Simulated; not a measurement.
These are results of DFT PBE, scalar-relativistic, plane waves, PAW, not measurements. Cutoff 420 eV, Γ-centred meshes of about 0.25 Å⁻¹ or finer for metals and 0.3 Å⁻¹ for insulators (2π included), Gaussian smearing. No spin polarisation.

Temperature and zero-point effects are left out.

Two forms of In₇W were relaxed alike.

A.

```
In W
1.0
     6.31927    0.00000    0.00000
    -3.15964    5.47265    0.00000
     0.00000    0.00000    5.40414
In W
7 1
Direct
  0.99809 0.49905 0.00000
  0.50095 0.49905 0.00000
  0.50095 0.00191 0.00000
  0.16116 0.32232 0.50000
  0.16116 0.83884 0.50000
  0.67768 0.83884 0.50000
  0.66667 0.33333 0.50000
  0.00000 0.00000 0.00000
```

B.

```
In W
1.0
     3.29000    0.00000    0.00000
     0.00000    3.29000    0.00000
     0.00000    0.00000   37.79391
In W
14 2
Direct
  0.50000 0.00000 0.53326
  0.00000 0.50000 0.46674
  0.50000 0.00000 0.40068
  0.00000 0.50000 0.73147
  0.50000 0.00000 0.66525
  0.00000 0.50000 0.86596
  0.50000 0.00000 0.79733
  0.00000 0.50000 0.06729
  0.50000 0.00000 0.93271
  0.50000 0.00000 0.13404
  0.00000 0.50000 0.20267
  0.50000 0.00000 0.26854
  0.00000 0.50000 0.33475
  0.00000 0.50000 0.59932
  0.00000 0.50000 0.98296
  0.50000 0.00000 0.01704
```

Question: Which would you expect to be lower, and how large is the difference?

Answer: B is lower, by 290 meV/atom. A has In and W ordered on hcp sites, space group P-6m2 (No. 187), 23.4 Å³/atom and no gap on its mesh; B has space group P4/nmm (No. 129), 25.6 Å³/atom and no gap. Counting all near atoms (those within 1.25 times the shortest distance at each site; a plus sign parts nearer from farther groups; a slash parts the counts of unlike sites), A has In 12, W 12 and B has In 12/13, W 4+9. The lower one is the more open, so pressure narrows the difference. Even the lower one lies +0.11 eV/atom against the reference forms of the elements (uncorrected), so neither is stable at this level. In A, In on a site of symmetry mm2 is surrounded by 10 In at 3.14–3.28 Å and 2 W at 3.16 Å; In on a second site of symmetry mm2 is surrounded by 10 In at 3.06–3.28 Å and 2 W at 3.23 Å; W is surrounded by 12 In at 3.16–3.23 Å; 1 more site not described. In B, around In on its first site lie 12 In at 3.29–3.43 Å; In on its second site is surrounded by 12 In at 3.29–3.41 Å; around W lie 4 W at 2.66 Å, 4 In at 3.00 Å, 1 In at 3.19 Å and 4 W at 3.29 Å; 5 more sites not described. Both come from trial cells of a structure search.

These runs have no spin–orbit coupling, which can matter for W. With atoms moved at random, B came back. A had no clear such test and can be a saddle point.

Cost: of two of the runs behind this (PBE cell relaxation; inputs of 8 to 16 atoms), the shorter took 2.8 min of wall time and the longer 10 min, on one thread of Intel Xeon Platinum 8488C (Sapphire Rapids). Launch command: `dft run input.yaml --threads 1 --pin off --max-ram 2560MiB --backend cpu --events-out ev --progress --plain --runs-dir out`. The hosts were shared with other jobs. The program was a development build.
